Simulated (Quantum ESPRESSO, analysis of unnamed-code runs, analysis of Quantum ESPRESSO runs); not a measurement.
# Local vibrational mode of the Cu-H pair in ZnO (PBE) (Quantum ESPRESSO)

Subject: Cu-H pair in ZnO. Wanted: its local vibrational mode, in one set-up (PBE, GBRV 1.5 PBE, 32-site cell, PBE lattice, k: the single point 1/4 1/4 1/4, the defect atoms alone displaced). The model is a cell of 32 host atoms with Cu put on another atom's site and H put in between. The frequencies come from the force constants of the defect atoms alone, with every neighbour held at rest.

What was measured. O-H stretch, 1H: 3191.8 cm⁻¹, by IR absorption (quoted in “Hydrogen-related defects in hydrothermally grown ZnO studied by Fourier Transform Infrared Spectroscopy”, 2010, Halvard Haug, quoting earlier work (1978)). O-D stretch, 2H: 2379 cm⁻¹, by IR absorption (quoted in “Hydrogen-related defects in hydrothermally grown ZnO studied by Fourier Transform Infrared Spectroscopy”, 2010, Halvard Haug, quoting earlier work (1978)).

Calculated with Quantum ESPRESSO 7.5; Quantum ESPRESSO plane-wave DFT, PBE, GBRV 1.5 PBE potentials; relaxation of all atoms of a defect supercell.

### 1. Set-up

The cell holds 33 atoms: 15 Zn, 16 O, 1 Cu and 1 H. Cell: a = 6.562 Å, b = 6.562 Å, c = 10.593 Å, α = 90.0°, β = 90.0°, γ = 120.0°. It derives from ZnO (space group P6_3mc). Nearest the centre at fractional (0.281, 0.562, 0.481): H33 at 0.61 Å, Cu14 at 1.09 Å, O4 at 1.63 Å, O15 at 2.29 Å, O28 at 2.30 Å, O12 at 2.30 Å, Zn6 at 2.77 Å, Zn22 at 2.78 Å.

The host's primitive cell comes from a first run (Quantum ESPRESSO plane-wave DFT, PBE, GBRV 1.5 PBE potentials; relaxation of cell and atoms of a defect-free cell): vectors of 3.281, 3.281 and 5.297 Å. That is 12.34 Å³ an atom, 3.7 % over the diffraction cell's volume. The supercell is built on it.

### 2. Relaxation, charge 0

Every later number rests on the structure around the defect, so the atoms are relaxed at the host's lattice first.

pw.in

```
&CONTROL
  calculation = 'relax'
  prefix = 'pwscf'
  outdir = './tmp'
  pseudo_dir = './pseudo'
  tprnfor = .true.
  disk_io = 'low'
  nstep = 70
  forc_conv_thr = 0.00039
  etot_conv_thr = 0.0001
/
&SYSTEM
  ibrav = 0
  nat = 33
  ntyp = 4
  ecutwfc = 45
  ecutrho = 360
  nbnd = 212
  occupations = 'smearing'
  smearing = 'fd'
  degauss = 0.00073499
  nosym = .true.
/
&ELECTRONS
  conv_thr = 3d-08
  electron_maxstep = 100
  mixing_beta = 0.5
/
&IONS
  ion_dynamics = 'bfgs'
/
ATOMIC_SPECIES
Zn    65.3800 zn_pbe_v1.uspp.F.UPF
O     15.9990 o_pbe_v1.2.uspp.F.UPF
Cu    63.5460 cu_pbe_v1.2.uspp.F.UPF
H      1.0080 h_pbe_v1.4.uspp.F.UPF
CELL_PARAMETERS angstrom
   6.5616149739    0.0000000000    0.0000000000
  -3.2808074869    5.6825253113    0.0000000000
   0.0000000000    0.0000000000   10.5930620368
ATOMIC_POSITIONS crystal
Zn     0.1663933745    0.3326044581    0.2481422751
Zn     0.3322161554    0.1634074185    0.0006265105
O      0.3298788200    0.1652359750    0.1892053681
O      0.1448046207    0.2909924142    0.4301950884
Zn     0.1694659057    0.3342822834    0.7510984011
Zn     0.3335433630    0.1694732679    0.5008554452
O      0.3348287082    0.1683242697    0.6879029566
O      0.1643424090    0.3303680652    0.9386432221
Zn     0.1697608301    0.8351584907    0.2491053625
Zn     0.3320590822    0.6664860080    0.0017255915
O      0.3324360236    0.6691004490    0.1898974004
O      0.1637198562    0.8332142607    0.4401181675
Zn     0.1701312065    0.8348111369    0.7496957064
Cu     0.3695676852    0.7435611296    0.5143613548
O      0.3299882707    0.6648801844    0.6900993467
O      0.1671501524    0.8324252432    0.9412456804
Zn     0.6648177225    0.3317510089    0.2484345324
Zn     0.8301108035    0.1644149058   -0.0006587005
O      0.8317326569    0.1678048692    0.1883394328
O      0.6663506967    0.3343337164    0.4377783633
Zn     0.6644156871    0.3299838697    0.7495315433
Zn     0.8351718313    0.1678422642    0.5015906233
O      0.8305651062    0.1649242328    0.6906611340
O      0.6680404885    0.3338390333    0.9377818650
Zn     0.6701199376    0.8345134402    0.2498528393
Zn     0.8340871234    0.6683630664   -0.0016646999
O      0.8324758237    0.6650937811    0.1912049180
O      0.6675347230    0.8367148203    0.4393959876
Zn     0.6654182930    0.8346995252    0.7512519056
Zn     0.8362107973    0.6685945484    0.5010326376
O      0.8337185237    0.6690430807    0.6882156761
O      0.6698962617    0.8338536006    0.9391947672
H      0.2319164962    0.4593847027    0.4631874954
K_POINTS crystal
1
0.25 0.25 0.25 1.0
```

Started as:

```bash
$ OMP_NUM_THREADS=1 mpirun -n 4 pw.x -in pw.in > pw.out
```

The log of the run:

```text
This program is part of the open-source Quantum ESPRESSO suite
     for quantum simulation of materials; please cite
         "P. Giannozzi et al., J. Phys.:Condens. Matter 21 395502 (2009);
         "P. Giannozzi et al., J. Phys.:Condens. Matter 29 465901 (2017);
         "P. Giannozzi et al., J. Chem. Phys. 152 154105 (2020);
          URL
     in publications or presentations arising from this work. More details at

     Subspace diagonalization in iterative solution of the eigenvalue problem:
     one sub-group per band group will be used
     scalapack distributed-memory algorithm (size of sub-group:  2*  2 procs)

     --------------------
     sticks:   dense  smooth     PW     G-vecs:    dense   smooth      PW
     Min         953     478    127                76821    27187    3813
     Max         955     479    128                76822    27189    3820
     Sum        3817    1915    511               307285   108751   15267

     Using Slab Decomposition

     bravais-lattice index     =            0
     lattice parameter (alat)  =      12.3997  a.u.
     unit-cell volume          =    2665.4481 (a.u.)^3
     number of atoms/cell      =           33
     number of atomic types    =            4
     number of electrons       =       416.00
     number of Kohn-Sham states=          212
     kinetic-energy cutoff     =      45.0000  Ry
     charge density cutoff     =     360.0000  Ry
     scf convergence threshold =      3.0E-08
     mixing beta               =       0.5000
     number of iterations used =            8  plain     mixing
     energy convergence thresh.=      1.0E-04
     force convergence thresh. =      3.9E-04
     Exchange-correlation=  SLA  PW   PBX  PBC
                           (   1   4   3   4   0   0   0)
     nstep                     =           70

     celldm(1)=  12.399655  celldm(2)=   0.000000  celldm(3)=   0.000000
     celldm(4)=   0.000000  celldm(5)=   0.000000  celldm(6)=   0.000000

     crystal axes: (cart. coord. in units of alat)
               a(1) = (   1.000000   0.000000   0.000000 )
               a(2) = (  -0.500000   0.866025   0.000000 )
               a(3) = (   0.000000   0.000000   1.614399 )

     reciprocal axes: (cart. coord. in units 2 pi/alat)
               b(1) = (  1.000000  0.577350 -0.000000 )
               b(2) = (  0.000000  1.154701  0.000000 )
               b(3) = (  0.000000 -0.000000  0.619426 )

     PseudoPot. # 1 for Zn read from file:
     zn_pbe_v1.uspp.F.UPF
     Pseudo is Ultrasoft, Zval = 20.0
     Generated by new atomic code, or converted to UPF format
     Using radial grid of  943 points,  6 beta functions with:
                l(1) =   0
                l(2) =   0
                l(3) =   1
                l(4) =   1
                l(5) =   2
                l(6) =   2
     Q(r) pseudized with  8 coefficients,  rinner =    1.100   1.100   1.100
                                                       1.100   1.100

     PseudoPot. # 2 for O  read from file:
     o_pbe_v1.2.uspp.F.UPF
     Pseudo is Ultrasoft + core correction, Zval =  6.0
     Generated by new atomic code, or converted to UPF format
     Using radial grid of  737 points,  5 beta functions with:
                l(1) =   0
                l(2) =   0
                l(3) =   1
                l(4) =   1
                l(5) =   2
     Q(r) pseudized with  8 coefficients,  rinner =    0.900   0.900   0.900
                                                       0.900   0.900

     PseudoPot. # 3 for Cu read from file:
     cu_pbe_v1.2.uspp.F.UPF
     Pseudo is Ultrasoft + core correction, Zval = 19.0
     Generated by new atomic code, or converted to UPF format
     Using radial grid of  867 points,  6 beta functions with:
                l(1) =   0
                l(2) =   0
                l(3) =   1
                l(4) =   1
                l(5) =   2
                l(6) =   2
     Q(r) pseudized with  8 coefficients,  rinner =    1.150   1.150   1.150
                                                       1.150   1.150

     PseudoPot. # 4 for H  read from file:
     h_pbe_v1.4.uspp.F.UPF
     Pseudo is Ultrasoft, Zval =  1.0
     Generated by new atomic code, or converted to UPF format
     Using radial grid of  615 points,  2 beta functions with:
                l(1) =   0
                l(2) =   0
     Q(r) pseudized with  8 coefficients,  rinner =    0.700

     atomic species   valence    mass     pseudopotential
     Zn               20.00    65.38000     Zn( 1.00)
     O                 6.00    15.99900     O ( 1.00)
     Cu               19.00    63.54600     Cu( 1.00)
     H                 1.00     1.00800     H ( 1.00)

     No symmetry found

   Cartesian axes

     site n.     atom                  positions (alat units)
         1        Zn     tau(   1) = (   0.0000911   0.2880439   0.4006005  )
         2        Zn     tau(   2) = (   0.2505124   0.1415150   0.0010114  )
         3        O      tau(   3) = (   0.2472608   0.1430986   0.3054529  )
         4        O      tau(   4) = (  -0.0006916   0.2520068   0.6945063  )
         5        Zn     tau(   5) = (   0.0023248   0.2894970   1.2125722  )
         6        Zn     tau(   6) = (   0.2488067   0.1467682   0.8085803  )
         7        O      tau(   7) = (   0.2506666   0.1457731   1.1105496  )
         8        O      tau(   8) = (  -0.0008416   0.2861071   1.5153443  )
         9        Zn     tau(   9) = (  -0.2478184   0.7232685   0.4021553  )
        10        Zn     tau(  10) = (  -0.0011839   0.5771938   0.0027858  )
        11        O      tau(  11) = (  -0.0021142   0.5794580   0.3065701  )
        12        O      tau(  12) = (  -0.2528873   0.7215847   0.7105262  )
        13        Zn     tau(  13) = (  -0.2472744   0.7229677   1.2103077  )
        14        Cu     tau(  14) = (  -0.0022129   0.6439428   0.8303843  )
        15        O      tau(  15) = (  -0.0024518   0.5758031   1.1140954  )
        16        O      tau(  16) = (  -0.2490625   0.7209014   1.5195457  )
        17        Zn     tau(  17) = (   0.4989422   0.2873048   0.4010724  )
        18        Zn     tau(  18) = (   0.7479034   0.1423875  -0.0010634  )
        19        O      tau(  19) = (   0.7478302   0.1453233   0.3040549  )
        20        O      tau(  20) = (   0.4991838   0.2895415   0.7067488  )
        21        Zn     tau(  21) = (   0.4994238   0.2857744   1.2100427  )
        22        Zn     tau(  22) = (   0.7512507   0.1453557   0.8097672  )
        23        O      tau(  23) = (   0.7481030   0.1428286   1.1150024  )
[...]
atom   10 type  1   force =     0.00011118    0.00010781   -0.00020921
     atom   11 type  2   force =     0.00000727   -0.00011076   -0.00008526
     atom   12 type  2   force =    -0.00018047    0.00010226   -0.00032360
     atom   13 type  1   force =    -0.00000284   -0.00015398   -0.00006569
     atom   14 type  3   force =     0.00026885    0.00003569   -0.00002490
     atom   15 type  2   force =     0.00000679   -0.00039796    0.00033265
     atom   16 type  2   force =    -0.00004896   -0.00001571    0.00002053
[...]
Total force =     0.001487     Total SCF correction =     0.000060
     Energy error            =      4.7E-06 Ry
     Gradient error          =      5.4E-04 Ry/Bohr

     number of scf cycles    =  43
     number of bfgs steps    =  42

     energy             old  =   -7846.0313198887 Ry
     energy             new  =   -7846.0313246274 Ry

     CASE: energy            _new < energy            _old

     new trust radius        =       0.0025550595 bohr
     new conv_thr            =       0.0000000003 Ry

ATOMIC_POSITIONS (crystal)
Zn               0.1588330224        0.3250482164        0.2350127757
Zn               0.3331611269        0.1624864317       -0.0004286072
O                0.3303102771        0.1595550048        0.1887734513
O                0.1537856174        0.3032254976        0.4298474998
Zn               0.1614385070        0.3338397178        0.7508341855
Zn               0.3389168354        0.1475782724        0.5000674151
O                0.3284425692        0.1702570744        0.6888626536
O                0.1637589350        0.3284065424        0.9410509050
Zn               0.1625402522        0.8268501595        0.2535780067
Zn               0.3290776094        0.6635453649       -0.0038419853
O                0.3262011780        0.6599389325        0.1863051190
O                0.1687027846        0.8248602686        0.4397486446
Zn               0.1534009466        0.8400918620        0.7519576273
Cu               0.4380362561        0.7590933322        0.5402492083
O                0.3174443268        0.6682081730        0.7053231803
O                0.1619975601        0.8319989046        0.9408256356
[...]
NEW-OLD atomic charge density approx. for the potential

     Check: negative core charge=   -0.000002

     Self-consistent Calculation

     iteration #  1     ecut=    45.00 Ry     beta= 0.50
     Davidson diagonalization with overlap
     ethr =  1.00E-06,  avg # of iterations =  4.0

     Threshold (ethr) on eigenvalues was too large:
     Diagonalizing with lowered threshold

     Davidson diagonalization with overlap
     ethr =  1.03E-09,  avg # of iterations =  5.0

     total energy              =   -7846.03132648 Ry
     estimated scf accuracy    <       0.00000641 Ry

     iteration #  2     ecut=    45.00 Ry     beta= 0.50
     Davidson diagonalization with overlap
     ethr =  1.54E-09,  avg # of iterations =  5.0

     total energy              =   -7846.03132702 Ry
     estimated scf accuracy    <       0.00000268 Ry

     iteration #  3     ecut=    45.00 Ry     beta= 0.50
     Davidson diagonalization with overlap
     ethr =  6.43E-10,  avg # of iterations =  6.0

     total energy              =   -7846.03132741 Ry
     estimated scf accuracy    <       0.00000251 Ry

     iteration #  4     ecut=    45.00 Ry     beta= 0.50
     Davidson diagonalization with overlap
     ethr =  6.03E-10,  avg # of iterations =  5.0

     total energy              =   -7846.03132778 Ry
     estimated scf accuracy    <       0.00000029 Ry

     iteration #  5     ecut=    45.00 Ry     beta= 0.50
     Davidson diagonalization with overlap
     ethr =  6.95E-11,  avg # of iterations =  5.0

     total energy              =   -7846.03132783 Ry
     estimated scf accuracy    <       0.00000003 Ry

     iteration #  6     ecut=    45.00 Ry     beta= 0.50
     Davidson diagonalization with overlap
     ethr =  6.20E-12,  avg # of iterations =  4.0

     total energy              =   -7846.03132783 Ry
     estimated scf accuracy    <          3.0E-09 Ry

     iteration #  7     ecut=    45.00 Ry     beta= 0.50
     Davidson diagonalization with overlap
     ethr =  7.11E-13,  avg # of iterations =  3.0

     total energy              =   -7846.03132784 Ry
     estimated scf accuracy    <          5.7E-10 Ry

     iteration #  8     ecut=    45.00 Ry     beta= 0.50
     Davidson diagonalization with overlap
     ethr =  1.37E-13,  avg # of iterations =  3.0

     End of self-consistent calculation

          k = 0.2500 0.4330 0.1549 ( 13581 PWs)   bands (ev):

  -115.4232-115.2719-115.2575-115.2548-115.1929-115.1620-115.1473-115.1349
  -115.1330-115.1262-115.1181-115.1142-115.0413-115.0116-115.0019-101.8298
[...]
3.9372   3.9426   3.9586   3.9790   3.9836   4.0123   4.0364   4.0561
     4.0925   4.1217   4.1672   4.1977   4.4071   4.4502   4.4779   4.5282
     4.6074   4.6489   4.7555   4.8681   4.9688   5.0485   5.2564   5.3029
     5.3170   5.3828   5.4175   5.6259   5.7363   5.8457   5.8769   6.0655
     6.1192   6.1546   6.2263   6.2945   6.3076   6.3411   6.4150   6.4767
     6.5009   6.5428   6.6655   6.7578   6.7800   6.8504   6.9564   7.0024
     7.0652   7.0983   7.2146   7.2519   7.2697   7.3541   7.3861   7.4055
     7.4916   7.6552   7.7204   7.9847   8.1544   8.4757   8.8954   9.1566
    11.1538  12.0887  12.4470  12.5375

     the Fermi energy is    10.6350 ev

!    total energy              =   -7846.03132784 Ry
     estimated scf accuracy    <          4.6E-11 Ry
     smearing contrib. (-TS)   =       0.00000000 Ry
     internal energy E=F+TS    =   -7846.03132784 Ry

     The total energy is F=E-TS. E is the sum of the following terms:
     one-electron contribution =   -6511.18760589 Ry
     hartree contribution      =    3424.38686675 Ry
     xc contribution           =    -790.73492436 Ry
     ewald contribution        =   -3968.49566433 Ry

     convergence has been achieved in   8 iterations

     Forces acting on atoms (cartesian axes, Ry/au):

[...]
atom   26 type  1   force =    -0.00013259    0.00006799   -0.00000472
     atom   27 type  2   force =    -0.00003145    0.00003316    0.00030957
     atom   28 type  2   force =    -0.00008846   -0.00019582   -0.00016489
     atom   29 type  1   force =    -0.00003454   -0.00008130    0.00001238
     atom   30 type  1   force =     0.00001648   -0.00003736   -0.00009307
     atom   31 type  2   force =     0.00006752    0.00006519   -0.00011471
     atom   32 type  2   force =     0.00003840   -0.00004438   -0.00022301
     atom   33 type  4   force =     0.00009316   -0.00012207    0.00000544

     Total force =     0.001197     Total SCF correction =     0.000050
     Energy error            =      3.2E-06 Ry
     Gradient error          =      3.4E-04 Ry/Bohr

     bfgs converged in  44 scf cycles and  43 bfgs steps
     (criteria: energy <  1.0E-04 Ry, force <  3.9E-04 Ry/Bohr)

     End of BFGS Geometry Optimization

     Final energy             =   -7846.0313278353 Ry

     File ./tmp/pwscf.bfgs deleted, as requested
Begin final coordinates

ATOMIC_POSITIONS (crystal)
[...]
Zn               0.8313629711        0.6629192529        0.0006249706
O                0.8307758978        0.6642018581        0.1888610598
O                0.6912435718        0.8472550123        0.4284816972
Zn               0.6626317460        0.8369537016        0.7530246868
Zn               0.8424952154        0.6700575799        0.4987381368
O                0.8258727697        0.6692946762        0.6896856178
O                0.6642807404        0.8307670171        0.9412886836
H                0.2454905657        0.4743015025        0.4548388578
End final coordinates

=------------------------------------------------------------------------------=
   JOB DONE.
=------------------------------------------------------------------------------=
```

It took 43 min on 4 MPI ranks of Arm Neoverse V1, shared host; peak memory 1.7 GiB; 2.9 h of CPU time.

Relaxation path (22 of 44):

| step | energy less that of the first step (eV) |
| --- | --- |
| 0 | 0.0000 |
| 2 | -0.4079 |
| 4 | -0.5111 |
| 6 | -0.5390 |
| 8 | -0.5487 |
| 10 | -0.5552 |
| 12 | -0.5601 |
| 14 | -0.5653 |
| 16 | -0.5688 |
| 18 | -0.5726 |
| 20 | -0.5775 |
| 23 | -0.5918 |
| 25 | -0.6021 |
| 27 | -0.6071 |
| 29 | -0.6118 |
| 31 | -0.6149 |
| 33 | -0.6158 |
| 35 | -0.6164 |
| 37 | -0.6168 |
| 39 | -0.6170 |
| 41 | -0.6171 |
| 43 | -0.6172 |

The atoms that moved most (Å):

| atom | dx | dy | dz | length |
| --- | --- | --- | --- | --- |
| Cu14 | 0.398 | 0.088 | 0.274 | 0.492 |
| O15 | -0.093 | 0.019 | 0.161 | 0.187 |
| O28 | 0.121 | 0.060 | -0.116 | 0.178 |
| Zn6 | 0.107 | -0.124 | -0.008 | 0.164 |
| Zn1 | -0.025 | -0.043 | -0.139 | 0.148 |
| Zn13 | -0.127 | 0.030 | 0.024 | 0.133 |
| H33 | 0.040 | 0.085 | -0.088 | 0.129 |
| Zn25 | -0.062 | -0.028 | -0.074 | 0.101 |

The relaxed structure:

```
CELL_PARAMETERS angstrom
6.56161 0.00000 0.00000
-3.28081 5.68253 0.00000
0.00000 0.00000 10.59306
ATOMIC_POSITIONS crystal
Zn 0.15883 0.32505 0.23501
Zn 0.33316 0.16249 0.99957
O 0.33031 0.15956 0.18877
O 0.15379 0.30323 0.42985
Zn 0.16144 0.33384 0.75083
Zn 0.33892 0.14758 0.50007
O 0.32844 0.17026 0.68886
O 0.16376 0.32841 0.94105
Zn 0.16254 0.82685 0.25358
Zn 0.32908 0.66355 0.99616
O 0.32620 0.65994 0.18631
O 0.16870 0.82486 0.43975
Zn 0.15340 0.84009 0.75196
Cu 0.43804 0.75909 0.54025
O 0.31744 0.66821 0.70532
O 0.16200 0.83200 0.94083
Zn 0.66205 0.33331 0.24862
Zn 0.82970 0.16449 0.99682
O 0.82504 0.16404 0.18606
O 0.66752 0.33722 0.43893
Zn 0.66076 0.33849 0.74902
Zn 0.82507 0.16735 0.50213
O 0.83070 0.17194 0.69170
O 0.66365 0.33228 0.93821
Zn 0.65819 0.82963 0.24285
Zn 0.83136 0.66292 0.00062
O 0.83078 0.66420 0.18886
O 0.69124 0.84726 0.42848
Zn 0.66263 0.83695 0.75302
Zn 0.84250 0.67006 0.49874
O 0.82587 0.66929 0.68969
O 0.66428 0.83077 0.94129
H 0.24549 0.47430 0.45484
```

Neighbours of the ideal centre at the end:

| atom | distance (Å) |
| --- | --- |
| H33 | 0.575 |
| Cu14 | 1.338 |
| O4 | 1.569 |
| O12 | 2.230 |
| O28 | 2.453 |
| O15 | 2.453 |
| Zn22 | 2.823 |
| Zn1 | 2.935 |
| Zn6 | 2.936 |

Neighbours of the added atoms: H33: O4 1.01, Cu14 1.88, Zn1 2.48 Å.

[end of part 1 of 2]

[Logs are printed without paths, hosts, clocks, repeated set-up lines and the standing remarks that a program may print on its own settings, such as how far it seeks lower states.]

[Hosts, paths, dates, database ids (printed as entryN), source tags and the programs' standing remarks are cut or masked in the printed files.]

[For some hosts the program warned that the k-mesh of the response run may be too coarse for force constants and the static dielectric constant; such warnings are not shown here.]
